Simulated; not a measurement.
## PtTe in the zincblende structure

Computed with an electronic-structure code (plane waves, PAW, 500 eV cutoff): r²SCAN, scalar-relativistic, collinear spin, 10×10×10 k-mesh, Gaussian smearing of 0.05 eV. The datasets are the program's generated set soft_2.

```yaml
crystal:
  lattice:
    - [0.00000, 2.98767, 2.98767]
    - [2.98767, 0.00000, 2.98767]
    - [2.98767, 2.98767, 0.00000]
  atoms:
    - { symbol: Pt, position: [0.00000, 0.00000, 0.00000] }
    - { symbol: Te, position: [0.25000, 0.25000, 0.25000] }
```

This is a trial structure; measured cells of the compound in the Crystallography Open Database are in space groups R-3m, P63/mmc.

Magnetic state: non-magnetic, site spin moments none.

Cell and atoms are those of this level's equilibrium.

The cell has space group F-43m (read at 0.01 Å). In it the stress is 0.01, 0.01, 0.01, 0.00, 0.00, 0.00 GPa and the largest force component 0.000 eV/Å. Each change below starts from this cell, without further relaxation. Stress is in GPa, positive in compression, in the order xx, yy, zz, yz, xz, xy; energies are counted from the cell above and are free energies with the smearing's entropy, which match forces and stress in a metal.

Problem. What happens when atom 1 (Pt) is moved by 0.08 Å along y?

Solution. The energy changes by 27.9 meV per cell, and the force on it along the shift is -0.691 eV/Å (−F/u = 8.64 eV/Å²). Stress: 0.41, 0.11, 0.41, 0.00, 2.78, 0.00.
```
atom  Fx (eV/Å)      Fy     Fz
 Pt1      0.000  -0.691  0.000
 Te2      0.000   0.691  0.000
```
In a harmonic crystal the energy would rise by −½F·u = ½ × 8.64 × 0.08² eV = 27.6 meV, which matches.

Problem. A single strain component, atoms carried along, gave the stress 0.05, 0.05, 0.11, 0.00, 0.00, -1.11. Which component, and about how large?

Solution. An engineering strain of 2 % in xy; the energy changes by 3.9 meV per cell.

Problem. All atoms and the cell are disturbed at random:
```xyz
2
Lattice="0.0386 2.9512 2.9917 2.9918 0.0274 3.0029 3.0143 2.9850 0.0048" Properties=species:S:1:pos:R:3 pbc="T T T"
Pt   -0.0093   -0.0441    0.0255
Te    1.5205    1.5350    1.4744
```
Give the energy change, the stress and the forces.

Solution. 48.1 meV per cell; stress 1.63, 1.32, 1.55, -0.64, -3.60, 0.82 GPa.
```
atom  Fx (eV/Å)      Fy      Fz
 Pt1      0.208   0.860  -0.256
 Te2     -0.208  -0.860   0.256
```

For elements this heavy, spin–orbit coupling would shift levels and gaps; it isn't included here.

Run times: 4 timed runs behind this (inputs of 2 atoms) needed 64 s to 3.7 min of wall time each, on 2 threads of Arm Neoverse V1. Launch command: `dft run input.yaml --threads 2 --pin off --max-ram 2662MiB --backend cpu --events-out ev --progress --plain --runs-dir out`. The hosts were shared, and the program was a development build.
